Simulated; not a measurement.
# LuAs: a single-point run

Aim: a sound single-point run of LuAs. The structure is shown as the input types it.

Program: an electronic-structure code. Level of theory: density functional or hybrid calculation with the settings of its input, plane waves (as first typed). These are calculated values, not measurements.

5 further runs of the same task are left out: 1 for a known fault of the program, 4 that didn't finish.

## Step 1: The starting structure

The structure is cubic, space group Fm-3m (No. 225). Conventional cell: a = 5.679 Å, b = 5.679 Å, c = 5.679 Å, α = 90.00°, β = 90.00°, γ = 90.00°. Around Lu (site symmetry m-3m) lie 6 As at 2.84 Å. As (site symmetry m-3m) has 6 Lu at 2.84 Å as nearest neighbours.

Structure file:

```
CELL_PARAMETERS angstrom
0.00000 2.83929 2.83929
2.83929 0.00000 2.83929
2.83929 2.83929 0.00000
ATOMIC_POSITIONS crystal
Lu 0.00000 0.00000 0.00000
As 0.50000 0.50000 0.50000
```

## Step 2: The run

Contents of input.yaml:

```yaml
crystal:
  lattice:
    - [0.0, 2.83928503, 2.83928503]
    - [2.83928503, 0.0, 2.83928503]
    - [2.83928503, 2.83928503, 0.0]
  atoms:
    - { symbol: Lu, position: [0.0, 0.0, 0.0] }
    - { symbol: As, position: [0.5, 0.5, 0.5] }
kpoints:
  mp_grid: { grid: [4, 4, 4] }
hamiltonian:
  xc: hse06
scf:
  occupations: { method: fermi_dirac, width: 0.02 }
  n_extra_bands: 4
  max_iter: 100
output:
  forces: true
  stress: true
  eigenvalues: true
basis:
  ecutwfc: 160
```

The run is started by

```bash
$ dft run input.yaml --threads 4 --pin off --max-ram 3686MiB --backend cpu --events-out ev --progress --plain --runs-dir out
```

What happens when this is run?

The run converged and reported no error, with warnings (cutoff below recommended, filled band counts differ across k points, stress exchange threshold loose). Its log warns: «basis.ecutwfc = 160 eV is below the records' recommended 420 eV ...»

In the input, basis.ecutwfc is 160. The cutoff lies far under what these potentials need. The potentials' recommended cutoff is 420 eV.

Run again and compare: delete basis.ecutwfc (the default then holds).

Timing: of two timed runs behind this (inputs of 2 atoms), the shorter took 15 s of wall time and the longer 33 s, on 4 threads (processor not recorded). Of these: HSE06 single point, 33 s. The program was a development build.
